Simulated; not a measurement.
The elements of this relaxed trial crystal are hidden behind letters.

```
lattice vectors (Å)
   5.1753    0.0000    0.0000
   0.0000    5.1753    0.0000
   0.0000    0.0000    5.1753
fractional positions
X 0.5000 0.0000 0.0000
X 0.0000 0.5000 0.0000
X 0.0000 0.0000 0.5000
Z 0.5000 0.5000 0.5000
Q 0.0000 0.0000 0.0000
```

Theory: DFT PBE, scalar-relativistic, plane waves, PAW. Cutoff 420 eV, Γ-centred 8×8×8 mesh (5-atom cell), Gaussian smearing of 0.10 eV, no spin polarisation.

| Item | Value |
| --- | --- |
| Space group | Pm-3m (No. 221) |
| Conventional cell | a = 5.175 Å |
| Volume per atom | 27.72 Å³ |
| Density | 4.76 g/cm³ |
| Energy over the elements | −1.51 eV/atom |
| Gap on the 8×8×8 mesh of the 5-atom cell | 0 eV (the bands overlap slightly) |

Energies are uncorrected and count from the elements' standard states at the same level.

Task: X is an s-block element of period 5, Z is a p-block element of period 5 and Q is a p-block element of period 2. Which elements are they?

Result: X = Sr, Z = Sn, Q = O, so the formula is Sr3SnO, here in the antiperovskite type. Density times volume gives a mean mass of 4.76 × 27.72/1.6605 = 79.5 u per atom, and this set has 79.5 u. Sr is surrounded by 2 O at 2.59 Å, 4 Sn at 3.66 Å and 8 Sr at 3.66 Å; Sn has 12 Sr at 3.66 Å; around O lie 6 Sr at 2.59 Å. Other sets within the hints have nearly the same mass, so mass alone doesn't settle it; this one was computed.

The zero gap may come from the functional, which often closes small gaps, or the cell may be a true semimetal. A structure relaxed within its symmetry needn't be a true minimum.

Wall time of the runs with 5 atoms in the input, where recorded: PBE single point, 5.6 s; PBE cell relaxation (2 runs), 38 to 54 s each. They ran on one thread of Intel Xeon at 2.5 GHz (Skylake/Cascade Lake). Launch command: `dft run input.yaml --threads 1 --pin off --max-ram 2560MiB --backend cpu --events-out ev --progress --plain --runs-dir out`. Each time covers all that its run computed. The hosts were shared with other jobs. The program was a development build.
